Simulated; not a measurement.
# What a trial cell of K3H2 relaxes into

All numbers below come from DFT PBE, scalar-relativistic, plane waves, PAW. Cutoff 420 eV, Γ-centred k mesh, Gaussian smearing, no spin polarisation in the final step.

The start puts K3H2 on the sites of a reported Mg3P2 cell (Pn-3m, No. 224), with H in place of P, K in place of Mg, at a guessed volume.

```xyz
10
Lattice="6.5429 0.0000 0.0000 0.0000 6.5429 0.0000 0.0000 0.0000 6.5429" Properties=species:S:1:pos:R:3 pbc="T T T"
K     0.0000    3.2714    3.2714
K     0.0000    3.2714    0.0000
K     3.2714    0.0000    3.2714
K     0.0000    0.0000    3.2714
K     3.2714    0.0000    0.0000
K     3.2714    3.2714    0.0000
H     1.6357    1.6357    1.6357
H     1.6357    4.9072    4.9072
H     4.9072    4.9072    1.6357
H     4.9072    1.6357    4.9072
```

Cell and atoms relax at zero pressure; the relaxation can't lower the symmetry of the start.

Energies over the elements count from the elements' standard structures at the same level (H₂ as a molecule), with no empirical corrections.

Task: Which crystal results?

Result: It keeps Pn-3m (No. 224). Conventional cell: a = 6.952 Å. Around K lie 4 H at 3.01 Å and 4 K at 3.48 Å; H is coordinated by 6 K at 3.01 Å.

Space group Pn-3m:1 (No. 224). a = 6.952 Å, b = 6.952 Å, c = 6.952 Å, α = 90.00°, β = 90.00°, γ = 90.00°
```csv
atom,site,symmetry,x,y,z
K,6d,-42.m,0.0000,0.5000,0.5000
H,4b,.-3m,0.2500,0.2500,0.2500
```

Task: What are its volume, energy, density and gap?

Result: The volume per atom is 33.59 Å³ and the density is 1.18 g/cm³. The energy over the elements is 0.20 eV/atom. The gap on the 6×6×6 mesh is 0 eV (a metal).

The final run used a 6×6×6 mesh on its 10-atom cell and 0.10 eV smearing. The k mesh leaves about 4 meV/atom of noise in metals. Symmetry constrained the relaxation, so the result can be a saddle point. The steps took about 2.5 core-minutes in all.